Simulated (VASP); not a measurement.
# Si: surface energy

Si, slab, 13 atoms in the cell. PBE; PAW potentials Si (PBE set).

Crystal: Si, P6/mmm; Vacuum (Å): 12; k-point spacing in the plane (1/Å): 0.25; Face: (1 1 0); Atomic planes: 13; Free planes on each face: all; Starting cell: bulk cell relaxed first with the same functional.

## Input

INCAR.step1:
```
  PREC = Accurate
  ENCUT = 370
  EDIFF = 1E-7
  ISMEAR = 1
  SIGMA = 0.1
  LREAL = F
  LASPH = T
  ALGO = Normal
  NELM = 120
  LWAVE = F
  LCHARG = F
  GGA = PE
  KPAR = 8
```

INCAR.step3, as INCAR.step1 but for:
```
+ LVHAR = T
+ LVACPOTAV = T
+ LDIPOL = T
+ IDIPOL = 3
+ DIPOL = 0.5 0.5 0.5
+ IBRION = 2
+ NSW = 80
+ EDIFFG = -0.005
+ ISIF = 2
```

KPOINTS.step1:
```
Automatic mesh
0
Gamma
  11 6 40
  0 0 0
```

KPOINTS.step2:
```
Automatic mesh
0
Gamma
  11 6 1
  0 0 0
```

POSCAR.step1:
```
Si
1.0
    2.4804417192      0.0000000000      0.0000000000
    0.0000000000      4.5839560387      0.0000000000
    0.0000000000      2.2919780194      1.3232741265
Si
1
Direct
    0.0000000000      0.0000000000      0.0000000000
```

POSCAR.step2:
```
Si
1.0
    2.4804417192      0.0000000000      0.0000000000
    0.0000000000      4.5839560387      0.0000000000
    0.0000000000      0.0000000000     27.8792895169
Si
13
Direct
    0.0000000000      0.2500000000      0.2152135189
    0.0000000000      0.7500000000      0.2626779324
    0.0000000000      0.2500000000      0.3101423459
    0.0000000000      0.7500000000      0.3576067594
    0.0000000000      0.2500000000      0.4050711730
    0.0000000000      0.7500000000      0.4525355865
    0.0000000000      0.2500000000      0.5000000000
    0.0000000000      0.7500000000      0.5474644135
    0.0000000000      0.2500000000      0.5949288270
    0.0000000000      0.7500000000      0.6423932406
    0.0000000000      0.2500000000      0.6898576541
    0.0000000000      0.7500000000      0.7373220676
    0.0000000000      0.2500000000      0.7847864811
```

Commands (each step's output is kept before the next begins):
```
cat potpaw_PBE.64/Si/POTCAR > POTCAR
cp INCAR.step1 INCAR
cp KPOINTS.step1 KPOINTS
cp POSCAR.step1 POSCAR
mpirun -np 8 vasp_std > vasp.out
rm WAVECAR CHG
cp KPOINTS.step2 KPOINTS
cp POSCAR.step2 POSCAR
mpirun -np 8 vasp_std > vasp.out
rm WAVECAR CHG
cp INCAR.step3 INCAR
mpirun -np 8 vasp_std > vasp.out
```

## Result

- Surface energy (J/m²): 0.71
- Surface energy, atoms not relaxed (J/m²): 0.87
- Work function, upper and lower face (eV): 4.23, 4.23

Work function: 4.23 eV on both faces.

Spacings from the top against the bulk: -22.4 %, +10.5 %, -11.3 %.

VASP 6.6.1 took 1034 s on 8 cores (Intel Xeon Platinum 8259CL @ 2.50GHz (Skylake/Cascade Lake)), a shared host.
